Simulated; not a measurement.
**CdSe₂: from a trial structure to a relaxed crystal**

The calculation used DFT PBE, scalar-relativistic, plane waves, PAW. Cutoff 420 eV, Γ-centred k mesh, Gaussian smearing, no spin polarisation in the final step.

The start puts CdSe₂ on the 3R molybdenite structure type (R3m, No. 160), with Cd in place of Mo, Se in place of S, at a guessed volume.

```
CELL_PARAMETERS angstrom
1.76917 1.02143 6.84997
-1.76917 1.02143 6.84997
0.00000 -2.04287 6.84997
ATOMIC_POSITIONS crystal
Cd 0.00000 0.00000 0.00000
Se 0.74840 0.74840 0.74840
Se 0.58490 0.58490 0.58490
```

Cell and atoms relax at zero pressure; the relaxation can't lower the symmetry of the start. After a coarse first stage the cell is made exact in the group found at 0.06 Å.

Formation energies are uncorrected and refer to the elements' standard structures at the same level.

(1) Describe the relaxed structure.

(2) What are its volume, energy, density and gap?

## Answers

(1) It keeps R3m (No. 160), but not the shape of the type it started on. Conventional cell: a = 4.296 Å, c = 15.401 Å. Cd is coordinated by 6 Se at 2.81–2.82 Å; Se on Wyckoff site a (1 atom of the primitive cell) is coordinated by 1 Se at 2.66 Å and 3 Cd at 2.81 Å; Se on Wyckoff site a (1 atom of the primitive cell) has 1 Se at 2.66 Å and 3 Cd at 2.82 Å.

Space group R3m:H (No. 160). a = 4.296 Å, b = 4.296 Å, c = 15.401 Å, α = 90.00°, β = 90.00°, γ = 120.00°
```
atom site symmetry x y z
  Cd    3a        3m  0.6667  0.3333  0.3332
  Se    3a        3m  0.0000  0.0000  0.2470
  Se    3a        3m  0.3333  0.6667  0.0866
```

(2) The volume per atom is 27.3 Å³, the density is 5.5 g/cm³ and the energy over the elements is -0.07 eV/atom. The gap on the 12×12×12 mesh is 0 eV (a metal).

The final run used a 12×12×12 mesh on its 3-atom cell and 0.10 eV smearing. For metals, differences of a few meV/atom aren't resolved. No dispersion correction is applied, so the spacing between layers, chains or molecules is poorly fixed, and with it the volume and density. A structure relaxed within its symmetry needn't be a true minimum.

Cost: 3 runs of about 2.8 core-minutes in all, on Intel Xeon 6975P-C (Granite Rapids) (shared hosts).